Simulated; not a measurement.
Input

```yaml
crystal:
  lattice:
    - [0.0, 2.1385113409, 2.1385113409]
    - [2.1385113409, 0.0, 2.1385113409]
    - [2.1385113409, 2.1385113409, 0.0]
  atoms:
    - { symbol: Ge, position: [0.0, 0.0, 0.0] }
hamiltonian:
  xc: pbe
  pseudopotentials:
    kind: paw_fr
    paw:
      Ge: "pseudopotentials/Ge.paw"
basis:
  ecutwfc: 420
  fft_grid_basis: typed
kpoints:
  mp_grid: { grid: [13, 13, 13], shift: [0, 0, 0] }
magnetization:
  noncollinear: true
  spin_orbit: true
scf:
  occupations: { method: fermi_dirac, width: 0.1 }
output:
  write_density: true
  write_potential: true
  elf: true
  volumetric_format: npy
```

Output

```
Engine: dft, x86_64-unknown-linux-gnu
Pseudopotentials: kind: paw_fr
Pseudopotential: Ge, paw_fr, valence charge 14, recommended cutoff 420 eV (normal) 
Functional definition: PBE
  parameter kappa = 0.804
  parameter beta = 0.06672455060314922
  exchange = pbe_x(kappa = kappa, mu = beta*pi^2/3)
  correlation = pbe_c(beta = beta)
non-collinear run that drives no moment, with spin-orbit: no starting moment large enough to seed its density (crystal.atoms[].spin), no starting occupations that ask for one, no magnetisation constraint and no magnetic field, so the semilocal B_xc is pinned to zero
Crystal: 1 atoms, lattice volume = 19.560 Å³
Basis set: ecut = 420 eV, 387 PW (Γ)
Bands: 22, of which v1, the nominal top of the filled ones, is band 14 counted from 1 (13 counted from 0)
Symmetry: 48 space group operations + 48 with time reversal
Magnetic group: BNS 225.117 (UNI 1619), of the structure as read, at distance tolerance 2.7e-5 Å
k-points: 84 of 2197
Projection manifold: j_resolved (fully-relativistic pseudo-atomic orbitals)
Non-local potential: Ge, projectors of the file, l = 0: 2, l = 1: 4, l = 2: 6, l = 3: 2
PAW form: soft (Blöchl's): semilocal exchange-correlation on the pseudo side does not see the compensation charge
PAW one-centre angular grid: Ge, 590 points (default); XC on 64 Gauss nodes
Initial density: superposition of atomic densities (chi_scale 0.1, normalization cell)
Initial wavefunctions: pseudopotential atomic-orbital guess
Functional: x = pbe(κ = 0.804, μ = 0.2195149727645171), c = pbe(β = 0.06672455060314922)
SCF iter   1: F=—  HF=-4294.765246 eV  |F-HF|=—  |Δ(HF+E_count)|=         —  Δρ=1.14e-2  dr2=2.54e-2  dr2_m=0.00e0 (ungated)  ethr=3.10e-3  |M|=0.00e0 ∫|m|=0.00e0 μB  |m|>n=0.0e0 m-floor=0.0e0 τ_xc=0.0e0  β_m=0.30  ⟨swp⟩=7.2  Hψ=5916  notcnv=0  defer=12
SCF iter   2: F=—  HF=-4294.761891 eV  |F-HF|=—  |Δ(HF+E_count)|=   3.36e-3  Δρ=9.25e-3  dr2=1.75e-2  dr2_m=0.00e0 (ungated)  ethr=1.82e-4  |M|=0.00e0 ∫|m|=0.00e0 μB  |m|>n=0.0e0 m-floor=0.0e0 τ_xc=0.0e0  β_m=0.50  ⟨swp⟩=1.0  Hψ=1262  notcnv=0  defer=38
SCF iter   3: F=—  HF=-4294.757121 eV  |F-HF|=—  |Δ(HF+E_count)|=   4.77e-3  Δρ=2.78e-3  dr2=5.99e-4  dr2_m=0.00e0 (ungated)  ethr=1.25e-4  |M|=0.00e0 ∫|m|=0.00e0 μB  |m|>n=0.0e0 m-floor=0.0e0 τ_xc=0.0e0  β_m=0.64  ⟨swp⟩=2.6  Hψ=1613  notcnv=0  defer=38
SCF iter   4: F=—  HF=-4294.756788 eV  |F-HF|=—  |Δ(HF+E_count)|=   3.33e-4  Δρ=4.70e-4  dr2=2.33e-5  dr2_m=0.00e0 (ungated)  ethr=4.28e-6  |M|=0.00e0 ∫|m|=0.00e0 μB  |m|>n=0.0e0 m-floor=0.0e0 τ_xc=0.0e0  β_m=0.63  ⟨swp⟩=2.0  Hψ=1239  notcnv=0  defer=38
SCF iter   5: F=—  HF=-4294.756835 eV  |F-HF|=—  |Δ(HF+E_count)|=   4.70e-5  Δρ=4.88e-4  dr2=2.78e-5  dr2_m=0.00e0 (ungated)  ethr=1.67e-7  |M|=0.00e0 ∫|m|=0.00e0 μB  |m|>n=0.0e0 m-floor=0.0e0 τ_xc=0.0e0  β_m=0.82  ⟨swp⟩=2.0  Hψ=1401  notcnv=0  defer=38
SCF iter   6: F=-4294.756823 eV  HF=-4294.756823 eV  |F-HF|=6.06e-8  |Δ(HF+E_count)|=   1.26e-5  Δρ=2.61e-5  dr2=5.89e-8  dr2_m=0.00e0 (ungated)  ethr=7.14e-10  |M|=0.00e0 ∫|m|=0.00e0 μB  |m|>n=0.0e0 m-floor=0.0e0 τ_xc=0.0e0  ⟨swp⟩=5.4  Hψ=4271  notcnv=0
SCF 1 converged in 6 iterations: F = -4294.756823 eV  dr2 = 5.89e-8
SCF converged after 6 iterations
Magnetization: |M| = 0.0000 μB,  M = (+0.0000, +0.0000, +0.0000) μB
Absolute magnetization: 0.0000 μB (∫|m|)
  site 0: m = (+0.0000, +0.0000, +0.0000) μB, |m| = 0.0000 μB  (R = 1.25 Å)
Free energy (F): -4294.756823 eV
Harris-Foulkes:  -4294.756823 eV  (|F-HF|=6.06e-8)
Internal energy: -4294.741352 eV  (E = F + TS)
E sigma→0 (E₀):  -4294.749087 eV
Entropy (-TS):   -0.015470 eV (-15.470 meV/atom)
Fermi energy:    10.671519 eV
--- Per-component energies (eV) ---
  E_band       = -119.619140
  E_kinetic    = 109.777884
  E_local      = -2155.791878  (includes V_loc(G=0)·N_el)
  E_nonlocal   = 414.814981
  E_hartree    = 940.670696
  E_xc         = -75.465961
  E_vxc        = -64.306560  (∫ρ·V_xc dr)
  E_paw        = -2016.013194  (= ΣΔE_a)
  E_vpaw       = -305.441826  (= ΣTr[D̂ρ^β])
  E_aug_tail   = 0.000222  (compensation charges beyond the density's cutoff)
  E_ewald      = -1512.734102
  E_smearing   = -0.015470  (= −TS)
  E_closure    = -0.000000  (closes the sum)
  Σ components = -4294.756823   (vs F -4294.756823, Δ=0.00e0)
--- Band table (eV; the first three rows and the last of 84) ---
  k-point 0: bands = ["-14.4574", "-14.4574", "-14.4574", "-14.4574", "-13.8919", "-13.8919", "-13.8642", "-13.8642", "-13.8642", "-13.8642", "-2.2903", "-2.2903", "18.9073", "18.9073", "19.3939", "19.3939", "19.3939", "19.3939", "24.3293", "24.3293", "24.3293", "24.3293"]
  k-point 1: bands = ["-14.4570", "-14.4570", "-14.4556", "-14.4556", "-13.8899", "-13.8899", "-13.8652", "-13.8652", "-13.8619", "-13.8619", "-2.1469", "-2.1469", "17.8254", "17.8254", "18.8998", "18.8998", "19.1740", "19.1740", "23.5537", "23.5537", "24.7152", "24.7152"]
  k-point 2: bands = ["-14.4560", "-14.4560", "-14.4507", "-14.4507", "-13.8847", "-13.8847", "-13.8679", "-13.8679", "-13.8554", "-13.8554", "-1.7169", "-1.7169", "15.2004", "15.2004", "18.4088", "18.4088", "18.6924", "18.6924", "22.9391", "22.9391", "25.4305", "25.4305"]
  k-point 83: bands = ["-14.4393", "-14.4393", "-14.4315", "-14.4315", "-13.8756", "-13.8756", "-13.8463", "-13.8463", "-13.8240", "-13.8240", "5.2179", "5.2179", "8.3205", "8.3205", "8.9768", "8.9768", "10.7196", "10.7196", "23.1234", "23.1234", "24.7626", "24.7626"]
```

Launched by

```sh
dft run input.yaml --threads 1 --pin off --max-ram 3584MiB --backend cpu --events-out ev --progress --plain --runs-dir out
```

On 1 thread of Intel(R) Xeon(R) Platinum 8259CL CPU @ 2.50GHz (Skylake/Cascade Lake) (shared host) this took about 12 s of wall time and 11 s of CPU time.
